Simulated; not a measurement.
A relaxed cell of Zn3S2O is given with its symmetry left out. The cell was found from a structure generator's guess, not taken from experiment.

Theory: DFT PBE, scalar-relativistic, plane waves, PAW. Cutoff 420 eV, Γ-centred mesh, Gaussian smearing, no spin polarisation.

```cif
data_structure
_symmetry_space_group_name_H-M 'P 1'
_symmetry_Int_Tables_number 1
_cell_length_a 8.0466
_cell_length_b 8.0466
_cell_length_c 8.0466
_cell_angle_alpha 154.959
_cell_angle_beta 154.959
_cell_angle_gamma 35.707
_cell_volume 93.23
loop_
_atom_site_label
_atom_site_type_symbol
_atom_site_fract_x
_atom_site_fract_y
_atom_site_fract_z
_atom_site_occupancy
Zn1 Zn 0.86925 0.86925 0.00000 1
Zn2 Zn 0.13075 0.13075 0.00000 1
Zn3 Zn 0.50000 0.50000 0.00000 1
S1 S 0.65343 0.65343 0.00000 1
S2 S 0.34657 0.34657 0.00000 1
O1 O 0.00000 0.00000 0.00000 1
```

The zero of energy is the elements' standard structures at the same level (O₂ as a molecule); no fitted shifts are applied.

(1) What space group does it have?

(2) How far does it lie from the elements in energy?

(3) Is it a metal?

Results:

(1) I4/mmm (No. 139), with S and O ordered on rock salt sites. Conventional cell: a = 3.489 Å, c = 15.318 Å. Zn on a site of symmetry 4mm has 1 O at 2.00 Å and 4 S at 2.49 Å; Zn on a site of symmetry 4/mmm has 2 S at 2.35 Å and 4 O at 2.47 Å; S is surrounded by 1 Zn at 2.35 Å and 4 Zn at 2.49 Å; O has 2 Zn at 2.00 Å and 4 Zn at 2.47 Å.

(2) −0.69 eV/atom.

(3) There is no gap on the 16×16×16 mesh, but valence and conduction bands overlap by only 0.12 eV, so at this level it is a semimetal.

The last run used a 16×16×16 mesh for its 6-atom cell and Gaussian smearing of 0.10 eV. No dispersion correction is applied, so the spacing and binding between layers, chains or molecules are poorly described. The zero gap may come from the functional, which often closes small gaps. The reference form of S is held partly by dispersion forces, which this level lacks. Symmetry constrained the relaxation, so the result can be a saddle point. Another cell of Zn3S2O relaxed alike, in I-4m2, lies 256 meV/atom lower, so this cell isn't the stable form at this level.

Wall times with 6 atoms in the input, where recorded: PBE single point (2 runs), 6.1 to 41 s each; PBE cell relaxation (3 runs), 73 s to 7.9 min each. They ran on one thread of Arm Neoverse V1. Launch command: `dft run input.yaml --threads 1 --pin off --max-ram 2560MiB --backend cpu --events-out ev --progress --plain --runs-dir out`. This isn't a like-for-like benchmark. The hosts were shared, so the times are rough. The program was a development build.
